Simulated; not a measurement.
## Settings compared: YHg

Launch command:

```bash
dft run input.yaml --threads 1 --pin off --max-ram 2560MiB --backend cpu --events-out ev --progress --plain --runs-dir out
```

input.yaml:

```yaml
crystal:
  lattice:
    - [3.683976, 0.0, 0.0]
    - [0.0, 3.683976, 0.0]
    - [0.0, 0.0, 3.683976]
  atoms:
    - { symbol: Hg, position: [0.0, 0.0, 0.0] }
    - { symbol: "Y", position: [0.5, 0.5, 0.5] }
  symmetry: { tolerance: 0.0003 }
kpoints:
  mp_grid: { grid: [5, 5, 5], shift: [0, 0, 0] }
magnetization:
  spin_polarized: false
scf:
  occupations: { method: fermi_dirac }
hamiltonian:
  pseudopotentials: { kind: paw }
  xc: pbe
basis:
  ecutwfc: 420
output:
  forces: true
  stress: true
  eigenvalues: true
  write_density: true
  write_potential: true
  elf: true
  volumetric_format: npy
relax:
  max_steps: 40
  cell: {}
```

Origin of the cell: a known structure type with other elements, at an estimated volume, so it need not be a known compound.

The smearing width isn't typed, so it takes its default of 0.1 eV.

Output of this run (shortened):

```
Pseudopotentials: kind: paw
Pseudopotential: Hg, paw, valence charge 20, recommended cutoff 420 eV (normal), Hg.paw
Pseudopotential: Y, paw, valence charge 11, recommended cutoff 420 eV (normal), Y.paw
Functional definition: PBE
  exchange = pbe_x(kappa = kappa, mu = beta*pi^2/3)
  correlation = pbe_c(beta = beta)
Crystal: 2 atoms, lattice volume = 49.998 Å³
Basis set: ecut = 420 eV, 949 PW (Γ), exchange–correlation on 50×50×50 points (8 copies of the dense FFT grid, shifted against one another)
Bands: 20, of which v1, the nominal top of the filled ones, is band 16 counted from 1 (15 counted from 0)
Symmetry: 48 space group operations
Space group: Pm-3m (ITA 221), of the structure as read, at distance tolerance 1.1e-3 Å
k-points: 10 of 125
[… 4 lines left out …]
Initial density: superposition of atomic densities (neutral atoms: chi_scale 0, normalization atom), corrected by the library's trained network
Functional: x = pbe(κ = 0.804, μ = 0.219515), c = pbe(β = 0.066725)
SCF iter   1: F=—  HF=-17663.154866 eV  Δρ=3.62e-3  dr2=8.21e-3
SCF iter   2: F=—  HF=-17663.155225 eV  Δρ=2.22e-3  dr2=3.12e-3
SCF iter   3: F=—  HF=-17663.155054 eV  Δρ=4.43e-4  dr2=1.18e-4
SCF iter   4: F=—  HF=-17663.155079 eV  Δρ=1.20e-4  dr2=5.83e-6
SCF iter   5: F=—  HF=-17663.155080 eV  Δρ=3.23e-5  dr2=4.30e-7
SCF iter   6: F=-17663.155080 eV  HF=-17663.155080 eV  Δρ=5.31e-6  dr2=1.13e-8
relax step   1: F+E_penalty+E_count = -17663.155080 eV  Δ(F+E_penalty+E_count) = +0.000e0 eV  max|allowed force component| = 0.0 eV/Å  Δτ_max = 0.0000 Å  P = +2.386 GPa  Ω = 49.998 Å³  (6 SCF […]
relax step   2: F+E_penalty+E_count = -17663.163458 eV  Δ(F+E_penalty+E_count) = -8.378e-3 eV  max|allowed force component| = 0.0 eV/Å  Δτ_max = 0.0000 Å  P = -1.187 GPa  Ω = 52.783 Å³  energ […]
relax step   3: F+E_penalty+E_count = -17663.167462 eV  Δ(F+E_penalty+E_count) = -4.004e-3 eV  max|allowed force component| = 0.0 eV/Å  Δτ_max = 0.0000 Å  P = -0.076 GPa  Ω = 51.824 Å³  energ […]
relax step   4: F+E_penalty+E_count = -17663.167487 eV  Δ(F+E_penalty+E_count) = -2.529e-5 eV  max|allowed force component| = 0.0 eV/Å  Δτ_max = 0.0000 Å  P = -0.002 GPa  Ω = 51.763 Å³  energ […]
relax step   5: F+E_penalty+E_count = -17663.167780 eV  Δ(F+E_penalty+E_count) = -2.926e-4 eV  max|allowed force component| = 0.0 eV/Å  Δτ_max = 0.0000 Å  P = -0.005 GPa  Ω = 51.763 Å³  stress off target by 4.81e-3 GPa […]
SCF 5 converged in 5 iterations: F = -17663.167780 eV  dr2 = 8.97e-12
basis re-selected at this cell: Δ(F+E_penalty+E_count) = -2.926e-4 eV, ΔP = -0.003 GPa vs the last step (what re-selecting the basis moved, of the pressure what is left beyond the Pulay corre […]
SCF converged after 5 iterations
Free energy (F): -17663.167780 eV
Harris-Foulkes:  -17663.167780 eV  (|F-HF|=7.28e-12)
Internal energy: -17663.083325 eV  (E = F + TS)
E sigma→0 (E₀):  -17663.125553 eV
Entropy (-TS):   -0.084454 eV (-42.227 meV/atom)
Fermi energy:    13.363591 eV
--- Per-component energies (eV) ---
  E_band       = -513.422273
  E_kinetic    = 908.594227
  E_local      = -3394.699667  (includes V_loc(G=0)·N_el)
  E_nonlocal   = 119.084915
  E_hartree    = 1404.497366
  E_xc         = -395.113902
  E_vxc        = -463.226969  (∫ρ·V_xc dr)
  E_paw        = -12768.009151  (= ΣΔE_a)
  E_vpaw       = -492.170338  (= ΣTr[D̂ρ^β])
  E_aug_tail   = 0.000944  (compensation charges beyond the density's cutoff)
  E_ewald      = -3537.438058
  E_smearing   = -0.084454  (= −TS)
  Σ components = -17663.167780   (vs F -17663.167780, Δ=0.00e0)
--- Forces (eV/Å), atoms counted from 1 ---
  atom   1  Hg     0.000000    -0.000000     0.000000
  atom   2  Y      0.000000     0.000000    -0.000000
  max |Σ_I F_I| component: 0.0 eV/Å
--- Stress (GPa, compression-positive) ---
       -0.004805       0.000000       0.000000
        0.000000      -0.004805      -0.000000
        0.000000      -0.000000      -0.004805
  P = ⅓ Tr σ = -0.0048 GPa (-0.048 kbar)
--- Relaxed structure (4 steps of the walk, 4 accepted, 1 SCFs on fresh bases) ---
  F+E_penalty+E_count = -17663.167780 eV   max|allowed force component| = 0.0 eV/Å   (the final SCF, on the basis selected at the relaxed cell)
  cell:  # Å, volume = 51.7635 Å³
    - [3.726844, 0.0, 0.0]
    - [0.0, 3.726844, 0.0]
    - [0.0, 0.0, 3.726844]
  atoms:
    - { symbol: Hg, position: [0.0, 0.0, 0.0] }
    - { symbol: Y, position: [0.5, 0.5, 0.5] }
```

The same input was run again with these changes:

1. `scf.algorithm` default → direct_min; `basis.ecutwfc` 420 → "25.7 Ry"
2. `scf.initial_density.chi_scale` default → 0.1; `scf.convergence.dr2_threshold` default → 0.0001
3. `basis.ecutwfc` 420 → "700 eV"
4. `relax.max_steps` 40 → 2; `scf.max_iter` default → 60

```csv
run,end,SCF iterations,volume (Å³/atom),max force component (eV/Å),moment (μB),ΔE(σ→0) (meV/atom)
base,converged,26,25.88,0.000,–,0
1,converged,29,25.88,0.000,–,3.36
2,converged,19,25.88,0.000,–,0.00
3,converged,25,25.88,0.000,–,-1.20
4,relaxation steps ran out,14,–,–,–,–
```

Energies are compared only where functional, datasets, charge and starting cell are the same.

Not properties of the system: run 1 (too coarse or loose: `basis.ecutwfc` = "25.7 Ry").

Caveats of the base run: no moments, though an odd count or open d shells may carry them; no spin-orbit coupling, though heavy elements are present; the k mesh is coarse if the cell is a metal; the relaxation held the start's symmetry, so the end may be a saddle point.

Run 1: the cutoff lies below the datasets' advice.
Run 2: the SCF threshold is loose for forces.

The base run took 8.2 s on 1 thread of Arm Neoverse N1, on a shared host, peak memory 0.31 GiB, from the program's own first density.
